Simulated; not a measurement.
Theory: DFT PBE, scalar-relativistic, plane waves, PAW. All cells share a 420 eV cutoff and Γ-centred k meshes spaced at most about 0.3 Å⁻¹ (about 0.25 or finer for metals, 2π included). No spin polarisation.

Temperature and zero-point effects are left out.

Task: Order these relaxed structures of Zr3AlN4 by energy, lowest first, with the energy over the lowest of them.
A.

```cif
data_structure
_symmetry_space_group_name_H-M 'P-4m2'
_symmetry_Int_Tables_number 115
_cell_length_a 3.4371
_cell_length_b 3.4371
_cell_length_c 9.6335
_cell_angle_alpha 90.000
_cell_angle_beta 90.000
_cell_angle_gamma 90.000
_cell_volume 113.80
loop_
_atom_site_label
_atom_site_type_symbol
_atom_site_symmetry_multiplicity
_atom_site_Wyckoff_symbol
_atom_site_fract_x
_atom_site_fract_y
_atom_site_fract_z
_atom_site_occupancy
Zr1 Zr 2 f 0.50000 0.50000 0.23945 1
Zr2 Zr 1 d 0.00000 0.00000 0.50000 1
Al1 Al 1 a 0.00000 0.00000 0.00000 1
N1 N 2 g 0.50000 0.00000 0.10170 1
N2 N 2 g 0.00000 0.50000 0.36347 1
```

B.

```cif
data_structure
_symmetry_space_group_name_H-M 'P-43m'
_symmetry_Int_Tables_number 215
_cell_length_a 4.8467
_cell_length_b 4.8467
_cell_length_c 4.8467
_cell_angle_alpha 90.000
_cell_angle_beta 90.000
_cell_angle_gamma 90.000
_cell_volume 113.85
loop_
_atom_site_label
_atom_site_type_symbol
_atom_site_symmetry_multiplicity
_atom_site_Wyckoff_symbol
_atom_site_fract_x
_atom_site_fract_y
_atom_site_fract_z
_atom_site_occupancy
Zr1 Zr 3 c 0.00000 0.50000 0.50000 1
Al1 Al 1 a 0.00000 0.00000 0.00000 1
N1 N 4 e 0.23281 0.23281 0.76719 1
```

Result: A (0 meV/atom), B (42 meV/atom). Forms: A P-4m2; B P-43m. Counting N atoms around Al and Zr (those within 1.25 times the shortest such distance or 1.15 times the sum of covalent radii): A has Zr 4, Al 4; B has Zr 4, Al 4. Both come from invented guesses. The lowest form computed isn't among them: it has Zr and Al ordered on rock salt sites, space group I4/mmm (No. 139), 11.5 Å³/atom and lies 208 meV/atom below the best shown.

A magnetic state wasn't ruled out in cells without spin, among them P-4m2, P-43m. Cells relaxed within their symmetry can be saddle points. Some types were kept out of the candidates beforehand, so the set may lack a known form.
